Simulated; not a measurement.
## Mn2Nb in the C11b ordering: lattice stability ahead of a resistivity run

The plan: relax Mn2Nb in the C11b ordering, check its phonons, and, if the lattice is stable, compute its Eliashberg function and ρ(T).

Method: DFT PBE, scalar-relativistic, plane waves, PAW.

The structure was built from a prototype and need not be the compound's stable phase.

**1. Starting point**

Symmetry: I4/mmm, No. 139, tetragonal system. Conventional cell: a = 3.045 Å, b = 3.045 Å, c = 9.136 Å, α = 90.00°, β = 90.00°, γ = 90.00°. Nb has 8 Mn at 2.64 Å nearest. Mn has 4 Nb at 2.64 Å and 4 Mn at 2.64 Å nearest. Farther neighbours are not listed.

**2. Rough relaxation**

The start is far from rest, so a relaxation with loose thresholds does the first part.

input.yaml

```yaml
crystal:
  lattice:
    - [3.04544, 0.0, 0.0]
    - [0.0, 3.04544, 0.0]
    - [1.52272, 1.52272, 4.56817]
  atoms:
    - { symbol: Nb, position: [0.0, 0.0, 0.0], spin: -0.3 }
    - { symbol: Mn, position: [0.66666667, 0.66666667, 0.66666667], spin: 1.1 }
    - { symbol: Mn, position: [0.33333333, 0.33333333, 0.33333333], spin: 1.1 }
kpoints:
  mp_grid: { grid: [8, 8, 8] }
hamiltonian:
  xc: pbe
scf:
  occupations: { method: gaussian, width: 0.1 }
output:
  forces: true
  stress: true
  eigenvalues: true
  populations: true
magnetization:
  spin_polarized: true
relax:
  adjacent_minimum: "off"
  f_tol: 0.05
  max_steps: 80
  cell: { stress_tol: 0.5 }
```

Command:

```bash
$ dft run input.yaml --threads 4 --pin off --max-ram 8192MiB --backend cpu --events-out ev --progress --plain --runs-dir out
```

Numbers of over 12 decimals in the logs are rounded to 6 here.

Output:

```text
The last accepted step is kept in <dir> (removed where the run ends without a failure and the disk answers)
Engine: dft, aarch64-unknown-linux-gnu
Pseudopotentials: kind: paw
Pseudopotential: Nb, paw, valence charge 13, recommended cutoff 420 eV (normal), Nb.paw
Pseudopotential: Mn, paw, valence charge 15, recommended cutoff 420 eV (normal), Mn.paw
Functional definition: PBE
  parameter kappa = 0.804
  parameter beta = 0.066725
  exchange = pbe_x(kappa = kappa, mu = beta*pi^2/3)
  correlation = pbe_c(beta = beta)
Crystal: 3 atoms, lattice volume = 42.368 Å³
Basis set: ecut = 420 eV, 787 PW (Γ), exchange–correlation on 48×48×72 points (8 copies of the dense FFT grid, shifted against one another)
Bands: 28, of which v1, the nominal top of the filled ones, is band 22 counted from 1 (21 counted from 0)
Symmetry: 16 space group operations
Space group: I4/mmm (ITA 139), of the structure as read, at distance tolerance 3.5e-5 Å
Magnetic group: BNS 139.531 (UNI 1191), of the structure as read, at distance tolerance 3.5e-5 Å
k-points: 59 of 512
Non-local potential: Nb, projectors of the file, l = 0: 3, l = 1: 2, l = 2: 2, l = 3: 1
Non-local potential: Mn, projectors of the file, l = 0: 3, l = 1: 2, l = 2: 3, l = 3: 1
PAW form: soft (Blöchl's): semilocal exchange-correlation on the pseudo side does not see the compensation charge
PAW one-centre angular grid: Nb, 590 points (default); XC on 64 Gauss nodes
PAW one-centre angular grid: Mn, 590 points (default); XC on 64 Gauss nodes
Initial density: superposition of atomic densities (chi_scale 0.1, normalization cell)
Starting moments: Σ|m| = 2.5 μB on 3 of 3 sites
Initial wavefunctions: pseudopotential atomic-orbital guess
Functional: x = pbe(κ = 0.804, μ = 0.219515), c = pbe(β = 0.066725)
SCF iter   1: F=—  HF=-12350.081289 eV  |F-HF|=—  |Δ(HF+E_count)|=         —  Δρ=6.05e-2 (↑6.05e-2 ↓5.10e-2)  dr2=4.12e0  dr2_m=2.93e-2  M=1.474 μB ∫|m|=2.090 μB  β_m=0.30  ethr=3.10e-3  ⟨swp⟩=4.1  Hψ=11081  notcnv=0
Mixer restart at iter 1: flushing history
preconditioner: auto → Kerker (q_TF=auto, 2.735 Å⁻¹)  [metal: Δε(μ)=0.002 eV  Ē_g=4.228 eV  σ=0.100 eV  W_gap=0.01  n_scr=10 (ndim 8)  ℏωp=24.9 eV  f_vac=0.000  D(μ)=5.61/eV (n_scr^D=78)]
spin=Collinear: Kerker preconditioning applied to the charge; magnetization (m = ρ↑ − ρ↓) channel mixes plain (no charge-response kernel on spin).
SCF iter   2: F=—  HF=-12348.569308 eV  |F-HF|=—  |Δ(HF+E_count)|=    1.51e0  Δρ=3.17e-2 (↑3.17e-2 ↓3.17e-2)  dr2=1.98e0  dr2_m=4.89e-3  M=1.520 μB ∫|m|=2.173 μB  β_m=0.42  ethr=3.10e-3  ⟨swp⟩=2.1  Hψ=5779  notcnv=0  defer=103
SCF iter   3: F=—  HF=-12348.982798 eV  |F-HF|=—  |Δ(HF+E_count)|=   4.13e-1  Δρ=2.24e-2 (↑2.24e-2 ↓2.16e-2)  dr2=1.27e0  dr2_m=2.23e-3  M=1.533 μB ∫|m|=2.210 μB  β_m=0.71  ethr=3.10e-3  ⟨swp⟩=2.2  Hψ=4723  notcnv=0  defer=103
SCF iter   4: F=—  HF=-12349.491587 eV  |F-HF|=—  |Δ(HF+E_count)|=   5.09e-1  Δρ=1.11e-2 (↑1.11e-2 ↓8.36e-3)  dr2=2.20e-1  dr2_m=1.58e-3  M=1.516 μB ∫|m|=2.250 μB  β_m=0.69  ethr=2.95e-3  ⟨swp⟩=2.5  Hψ=5196  notcnv=0  defer=103
SCF iter   5: F=—  HF=-12349.515806 eV  |F-HF|=—  |Δ(HF+E_count)|=         —  Δρ=4.92e-3 (↑3.15e-3 ↓4.92e-3)  dr2=2.07e-2  dr2_m=5.97e-4  M=1.490 μB ∫|m|=2.290 μB  β_m=0.69  ethr=5.12e-4  ⟨swp⟩=2.6  Hψ=5828  notcnv=0  defer=97
Mixer restart at iter 5: flushing history
SCF iter   6: F=—  HF=-12349.523160 eV  |F-HF|=—  |Δ(HF+E_count)|=   7.35e-3  Δρ=4.21e-3 (↑4.21e-3 ↓2.17e-3)  dr2=1.42e-3  dr2_m=3.59e-3  M=1.531 μB ∫|m|=2.367 μB  β_m=0.66  ethr=4.81e-5  ⟨swp⟩=2.4  Hψ=5570  notcnv=0  defer=97
SCF iter   7: F=—  HF=-12349.521647 eV  |F-HF|=—  |Δ(HF+E_count)|=   1.51e-3  Δρ=2.19e-3 (↑5.59e-4 ↓2.19e-3)  dr2=1.90e-3  dr2_m=6.58e-4  M=1.523 μB ∫|m|=2.370 μB  β_m=0.83  ethr=3.30e-6  ⟨swp⟩=2.0  Hψ=6140  notcnv=0  defer=97
SCF iter   8: F=—  HF=-12349.522215 eV  |F-HF|=—  |Δ(HF+E_count)|=   5.67e-4  Δρ=2.68e-3 (↑2.68e-3 ↓6.48e-4)  dr2=1.69e-3  dr2_m=1.03e-3  M=1.553 μB ∫|m|=2.423 μB  β_m=0.92  ethr=3.30e-6  ⟨swp⟩=2.4  Hψ=5743  notcnv=0  defer=97
SCF iter   9: F=—  HF=-12349.522313 eV  |F-HF|=—  |Δ(HF+E_count)|=   9.82e-5  Δρ=2.15e-3 (↑2.15e-3 ↓4.47e-4)  dr2=1.13e-3  dr2_m=5.96e-4  M=1.562 μB ∫|m|=2.444 μB  β_m=0.86  ethr=3.30e-6  ⟨swp⟩=1.5  Hψ=3565  notcnv=0  defer=97
SCF iter  10: F=—  HF=-12349.521880 eV  |F-HF|=—  |Δ(HF+E_count)|=   4.33e-4  Δρ=4.03e-4 (↑4.03e-4 ↓9.14e-5)  dr2=3.56e-5  dr2_m=1.89e-5  M=1.564 μB ∫|m|=2.458 μB  β_m=0.88  ethr=2.62e-6  ⟨swp⟩=2.2  Hψ=4462  notcnv=0  defer=97
SCF iter  11: F=—  HF=-12349.521857 eV  |F-HF|=—  |Δ(HF+E_count)|=   2.32e-5  Δρ=3.06e-5 (↑3.06e-5 ↓2.71e-5)  dr2=2.50e-7  dr2_m=2.54e-7  M=1.563 μB ∫|m|=2.459 μB  β_m=0.94  ethr=8.28e-8  ⟨swp⟩=2.1  Hψ=5494  notcnv=0  defer=97
SCF iter  12: F=—  HF=-12349.521857 eV  |F-HF|=—  |Δ(HF+E_count)|=   1.35e-7  Δρ=1.33e-5 (↑1.33e-5 ↓3.74e-6)  dr2=4.82e-8  dr2_m=2.44e-8  M=1.564 μB ∫|m|=2.460 μB  β_m=0.97  ethr=5.82e-10  ⟨swp⟩=2.0  Hψ=5611  notcnv=0  defer=97
SCF iter  13: F=—  HF=-12349.521857 eV  |F-HF|=—  |Δ(HF+E_count)|=   1.08e-8  Δρ=6.01e-6 (↑6.01e-6 ↓1.30e-6)  dr2=1.84e-8  dr2_m=2.80e-9  M=1.564 μB ∫|m|=2.460 μB  β_m=0.98  ethr=1.12e-10  ⟨swp⟩=2.4  Hψ=4556  notcnv=0  defer=97
SCF iter  14: F=-12349.521857 eV  HF=-12349.521857 eV  |F-HF|=6.42e-10  |Δ(HF+E_count)|=  4.22e-10  Δρ=6.54e-7 (↑6.54e-7 ↓5.69e-7)  dr2=7.64e-10  dr2_m=1.66e-11  M=1.564 μB ∫|m|=2.460 μB  ethr=4.29e-11  ⟨swp⟩=4.8  Hψ=10855  notcnv=0
SCF 1 converged in 14 iterations: F = -12349.521857 eV  dr2 = 7.64e-10
  greatest PAW one-centre occupation: 1.000 electrons in one spin orbital (limit 2), on the Mn atom at site 2 (counted from 0), in its partial waves of l = 0
relax step   1: F+E_penalty+E_count = -12349.52185667 eV  Δ(F+E_penalty+E_count) = +0.000e0 eV  max|allowed force component| = 3.641e-1 eV/Å  Δτ_max = 0.0000 Å  P = -9.000 GPa  Ω = 42.368 Å³  (14 SCF iters, dr2 threshold 1.00e-7 eV, accepted)
Crystal: 3 atoms, lattice volume = 39.519 Å³
Basis set: ecut = 420 eV, 763 PW (Γ), exchange–correlation on 48×48×72 points (8 copies of the dense FFT grid, shifted against one another)
Initial density: handed on by an earlier stage of this run
Starting moments: Σ|m| = 2.5 μB on 3 of 3 sites; this step starts from the density that it was given
Initial wavefunctions: those handed on with the density
iter 1 solved again at ethr=1.35e-4 eV; its pass at ethr=3.10e-3 eV (dr2=5.78e-2 eV) is discarded
[...]
SCF iter   8: F=—  HF=-12349.605646 eV  |F-HF|=—  |Δ(HF+E_count)|=   7.85e-6  Δρ=3.35e-5 (↑3.35e-5 ↓1.16e-5)  dr2=3.65e-7  dr2_m=1.67e-7  M=1.401 μB ∫|m|=2.080 μB  β_m=0.88  ethr=3.00e-9  ⟨swp⟩=2.1  Hψ=5745  notcnv=0
SCF iter   9: F=—  HF=-12349.605647 eV  |F-HF|=—  |Δ(HF+E_count)|=   6.89e-7  Δρ=1.92e-5 (↑1.92e-5 ↓5.26e-6)  dr2=7.72e-8  dr2_m=5.31e-8  M=1.401 μB ∫|m|=2.079 μB  β_m=0.94  ethr=8.50e-10  ⟨swp⟩=2.0  Hψ=4546  notcnv=0
SCF iter  10: F=-12349.605647 eV  HF=-12349.605647 eV  |F-HF|=1.16e-7  |Δ(HF+E_count)|=   1.21e-7  Δρ=1.26e-5 (↑1.26e-5 ↓4.13e-6)  dr2=1.30e-7  dr2_m=7.80e-9  M=1.401 μB ∫|m|=2.079 μB  ethr=1.80e-10  ⟨swp⟩=2.2  Hψ=11126  notcnv=0
SCF 3 converged in 10 iterations: F = -12349.605647 eV  dr2 = 1.30e-7
relax step   3: F+E_penalty+E_count = -12349.60564656 eV  Δ(F+E_penalty+E_count) = -1.809e-2 eV  max|allowed force component| = 1.522e-1 eV/Å  Δτ_max = 0.0054 Å  P = +0.096 GPa  Ω = 40.264 Å³  energy of the carried Pulay correction = +5.504e-4 eV  (10 SCF iters, dr2 threshold 3.00e-7 eV, accepted)
[...]
relax step   4: F+E_penalty+E_count = -12349.60758178 eV  Δ(F+E_penalty+E_count) = -1.935e-3 eV  max|allowed force component| = 7.378e-2 eV/Å  Δτ_max = 0.0089 Å  P = -0.105 GPa  Ω = 40.283 Å³  energy of the carried Pulay correction = +5.454e-4 eV  (9 SCF iters, dr2 threshold 3.00e-7 eV, accepted)
[...]
relax step   5: F+E_penalty+E_count = -12349.60839351 eV  Δ(F+E_penalty+E_count) = -8.117e-4 eV  max|allowed force component| = 1.184e-2 eV/Å  Δτ_max = 0.0086 Å  P = -0.091 GPa  Ω = 40.264 Å³  energy of the carried Pulay correction = +5.505e-4 eV  (9 SCF iters, dr2 threshold 3.00e-7 eV, accepted)
Initial wavefunctions: pseudopotential atomic-orbital guess (no wavefunctions were taken with the density)
iter 1 solved again at ethr=5.53e-9 eV; its pass at ethr=3.10e-3 eV (dr2=2.38e-6 eV) is discarded
SCF iter   1: F=—  HF=-12349.607830 eV  |F-HF|=—  |Δ(HF+E_count)|=         —  Δρ=7.19e-5 (↑7.19e-5 ↓5.20e-5)  dr2=2.92e-6  dr2_m=2.86e-7  M=1.404 μB ∫|m|=2.075 μB  β_m=0.65  ethr=5.53e-9  ⟨swp⟩=3.6  Hψ=22044  notcnv=0
preconditioner: auto → none  [metal: Δε(μ)=0.004 eV  Ē_g=3.915 eV  σ=0.100 eV  W_gap=0.02  n_scr=2 (ndim 8)  ℏωp=25.5 eV  f_vac=0.000  D(μ)=5.61/eV (n_scr^D=78)]
SCF iter   2: F=—  HF=-12349.607828 eV  |F-HF|=—  |Δ(HF+E_count)|=   1.79e-6  Δρ=4.46e-5 (↑4.46e-5 ↓3.79e-5)  dr2=2.82e-6  dr2_m=1.39e-8  M=1.404 μB ∫|m|=2.075 μB  β_m=0.37  ethr=5.53e-9  ⟨swp⟩=2.0  Hψ=5543  notcnv=0
SCF iter   3: F=—  HF=-12349.607829 eV  |F-HF|=—  |Δ(HF+E_count)|=   1.09e-6  Δρ=2.32e-5 (↑2.32e-5 ↓1.97e-5)  dr2=1.18e-7  dr2_m=4.72e-8  M=1.404 μB ∫|m|=2.075 μB  β_m=0.46  ethr=5.53e-9  ⟨swp⟩=2.0  Hψ=4470  notcnv=0
SCF iter   4: F=—  HF=-12349.607829 eV  |F-HF|=—  |Δ(HF+E_count)|=   3.50e-7  Δρ=7.00e-6 (↑5.31e-6 ↓7.00e-6)  dr2=4.38e-8  dr2_m=6.07e-10  M=1.404 μB ∫|m|=2.075 μB  β_m=0.48  ethr=2.75e-10  ⟨swp⟩=2.0  Hψ=4459  notcnv=0
SCF iter   5: F=—  HF=-12349.607829 eV  |F-HF|=—  |Δ(HF+E_count)|=   2.02e-7  Δρ=4.61e-6 (↑4.61e-6 ↓3.25e-6)  dr2=3.08e-8  dr2_m=5.56e-10  M=1.404 μB ∫|m|=2.075 μB  β_m=0.60  ethr=1.02e-10  ⟨swp⟩=2.0  Hψ=4367  notcnv=0
SCF iter   6: F=—  HF=-12349.607830 eV  |F-HF|=—  |Δ(HF+E_count)|=   1.69e-7  Δρ=5.83e-6 (↑5.83e-6 ↓1.39e-6)  dr2=1.84e-8  dr2_m=2.89e-9  M=1.404 μB ∫|m|=2.075 μB  β_m=0.80  ethr=7.17e-11  ⟨swp⟩=2.0  Hψ=4474  notcnv=0
SCF iter   7: F=—  HF=-12349.607830 eV  |F-HF|=—  |Δ(HF+E_count)|=   7.62e-8  Δρ=5.77e-6 (↑5.77e-6 ↓1.04e-6)  dr2=1.41e-8  dr2_m=3.73e-9  M=1.404 μB ∫|m|=2.075 μB  β_m=0.90  ethr=4.28e-11  ⟨swp⟩=2.0  Hψ=4467  notcnv=0
SCF iter   8: F=—  HF=-12349.607830 eV  |F-HF|=—  |Δ(HF+E_count)|=   3.50e-8  Δρ=1.66e-6 (↑1.66e-6 ↓5.76e-7)  dr2=1.02e-9  dr2_m=3.89e-10  M=1.404 μB ∫|m|=2.075 μB  β_m=0.84  ethr=3.28e-11  ⟨swp⟩=2.1  Hψ=5939  notcnv=0
SCF iter   9: F=-12349.607830 eV  HF=-12349.607830 eV  |F-HF|=1.58e-9  |Δ(HF+E_count)|=   4.05e-9  Δρ=9.79e-7 (↑9.79e-7 ↓6.72e-7)  dr2=1.70e-9  dr2_m=1.42e-11  M=1.404 μB ∫|m|=2.075 μB  ethr=2.38e-12  ⟨swp⟩=2.0  Hψ=11334  notcnv=0
SCF 6 converged in 9 iterations: F = -12349.607830 eV  dr2 = 1.70e-9
relax step   6: F+E_penalty+E_count = -12349.60782965 eV  Δ(F+E_penalty+E_count) = +5.639e-4 eV  max|allowed force component| = 1.196e-2 eV/Å  Δτ_max = 0.0000 Å  P = -0.086 GPa  Ω = 40.264 Å³  stress off target by 1.98e-1 GPa  SCF on the basis re-selected at this cell (its energy is not comparable with the rows above)  (9 SCF iters)
basis re-selected at this cell: Δ(F+E_penalty+E_count) = +5.639e-4 eV, ΔP = +0.005 GPa vs the last step (what re-selecting the basis moved, of the pressure what is left beyond the Pulay correction that the steps carried, after the strain that the cell walked since its last selection, with what the two solves' SCF thresholds leave and, on support functions, any second-order correction that the steps lacked; it is no m [...]
SCF converged after 9 iterations
Magnetization: 1.4042 μB (22.2021 up, 20.7979 down)
Absolute magnetization: 2.0755 μB (∫|ρ↑−ρ↓|, with the PAW one-centre terms)
Spin contamination: 0.0813 ħ² per cell (⟨S²⟩ above its minimum at these occupations)
Per-site moments (μB) at R_I (Å): [(-0.201818, 1.080462), (0.860364, 1.048719), (0.860364, 1.048719)]
Free energy (F): -12349.607830 eV
Harris-Foulkes:  -12349.607830 eV  (|F-HF|=1.58e-9)
Internal energy: -12349.579765 eV  (E = F + TS)
E sigma→0 (E₀):  -12349.593797 eV
Entropy (-TS):   -0.028065 eV (-9.355 meV/atom)
Fermi energy:    19.020744 eV
--- Per-component energies (eV) ---
  E_band       = -411.346084
  E_kinetic    = 1011.630207
  E_local      = -4159.727039  (includes V_loc(G=0)·N_el)
  E_nonlocal   = 595.620790
  E_hartree    = 1674.142694
  E_xc         = -406.450282
  E_vxc        = -508.757254  (∫ρ·V_xc dr)
  E_paw        = -5668.881295  (= ΣΔE_a)
  E_vpaw       = -698.400317  (= ΣTr[D̂ρ^β])
  E_aug_tail   = -0.000009  (compensation charges beyond the density's cutoff)
  E_ewald      = -5395.914831
  E_smearing   = -0.028065  (= −TS)
  E_closure    = -0.000000  (closes the sum)
  Σ components = -12349.607830   (vs F -12349.607830, Δ=0.00e0)
--- Forces (eV/Å), atoms counted from 1 ---
  atom   1  Nb     0.00000000     0.00000000     0.00000000
  atom   2  Mn     0.00000000     0.00000000    -0.01196052
  atom   3  Mn    -0.00000000    -0.00000000     0.01196052
  max |Σ_I F_I| component: 1.73e-18 eV/Å
--- Stress (GPa, compression-positive) ---
       -0.198100      -0.000000      -0.000000
       -0.000000      -0.198100      -0.000000
       -0.000000      -0.000000       0.137299
  P = ⅓ Tr σ = -0.0863 GPa (-0.863 kbar)
--- Band table (eV; the first three rows and the last of 118) ---
  k-point 0 ↑: bands = [... 18 lower, 17.6656, 17.6656, 18.5777, 18.5777, 19.2552, 19.5762, 19.8407, 20.6659, ... 2 higher]
  k-point 1 ↑: bands = [... 18 lower, 17.6555, 17.6555, 18.4507, 18.4507, 19.1970, 19.5354, 19.7461, 20.9118, ... 2 higher]
  k-point 2 ↑: bands = [... 18 lower, 17.6326, 17.6498, 18.2092, 18.2092, 19.0492, 19.4315, 19.4742, 21.4719, ... 2 higher]
  k-point 58 ↓: bands = [... 18 lower, 17.1983, 19.0847, 19.0847, 19.9490, 20.0582, 20.0800, 20.1093, 22.2692, ... 2 higher]
--- Relaxed structure (5 steps of the walk, 5 accepted, 1 SCFs on fresh bases) ---
  F+E_penalty+E_count = -12349.60782965 eV   max|allowed force component| = 1.196e-2 eV/Å   (the final SCF, on the basis selected at the relaxed cell)
  cell:  # Å, volume = 40.2644 Å³
    - [3.006428, 0, 0]
    - [0, 3.006428, 0]
    - [1.503214, 1.503214, 4.454710]
  atoms:
    - { symbol: Nb, position: [0, 0, 0] }
    - { symbol: Mn, position: [0.671748, 0.671748, 0.656504] }
    - { symbol: Mn, position: [0.328252, 0.328252, 0.343496] }
--- Löwdin populations: 3 sites ---
  site symbol       q [e]    m [muB]
     0     Nb     13.1231    -0.3534
     1     Mn     14.7400     0.8999
     2     Mn     14.7400     0.8999
  spilling = 0.009230 (of n_electrons = 43.000000)
```

The job ended after 14 s (4 threads of Arm Neoverse V2, shared host; peak memory 0.44 GiB).

Step by step:

| step | energy less that of the first step (eV) | largest force component (eV/Å) | pressure (GPa) | volume (Å³) |
| --- | --- | --- | --- | --- |
| 1 | 0.0000 | 0.3641 | -9.00 | 42.37 |
| 2 | -0.0657 | 0.1532 | 4.05 | 39.52 |
| 3 | -0.0838 | 0.1522 | 0.10 | 40.26 |
| 4 | -0.0857 | 0.0738 | -0.10 | 40.28 |
| 5 | -0.0865 | 0.0118 | -0.09 | 40.26 |
| 6* | -0.0860 | 0.0120 | -0.09 | 40.26 |

Relaxation steps marked * repeat the geometry before them on a plane-wave basis chosen anew for their cell, so energy and pressure can jump there.

The run keeps the 16 symmetry operations that it works with, so distortions that break them were not tested.

| conventional cell, symmetrised | before | after | change |
| --- | --- | --- | --- |
| a (Å) | 3.045 | 3.006 | -1.3 % |
| b (Å) | 3.045 | 3.006 | -1.3 % |
| c (Å) | 9.136 | 8.909 | -2.5 % |
| volume (Å³/atom) | 14.12 | 13.42 | -5.0 % |

The atoms that moved most (Å, as changes of fractional coordinates times the final cell):

| atom | dx | dy | dz | length |
| --- | --- | --- | --- | --- |
| Mn2 | 0.000 | 0.000 | -0.045 | 0.045 |
| Mn3 | 0.000 | 0.000 | 0.045 | 0.045 |

Final coordinates:

```
Nb Mn
1.0
     3.00643    0.00000    0.00000
     0.00000    3.00643    0.00000
     1.50321    1.50321    4.45471
Nb Mn
1 2
Direct
  0.00000 0.00000 0.00000
  0.67175 0.67175 0.65650
  0.32825 0.32825 0.34350
```

Numbers from this step:

```
magnetization          : 1.404 μB
absolute magnetization : 2.075 μB
site moments           : -0.2018, 0.8604, 0.8604 μB
pressure               : -0.08630 GPa
volume per atom        : 13.42 Å³
metallic on mesh       : yes
gap on the k-mesh      : 0 eV
```

The largest force is now 0.012 eV/Å and the largest stress component 0.20 GPa.

(Continued in part 2 of 4.)

[Logs are printed without paths, hosts, clocks, repeated set-up lines and the standing remarks that a program may print on its own settings, such as how far it seeks lower states.]

[Hosts, paths, dates, database ids (printed as entryN), source tags and the programs' standing remarks are cut or masked in the printed files.]
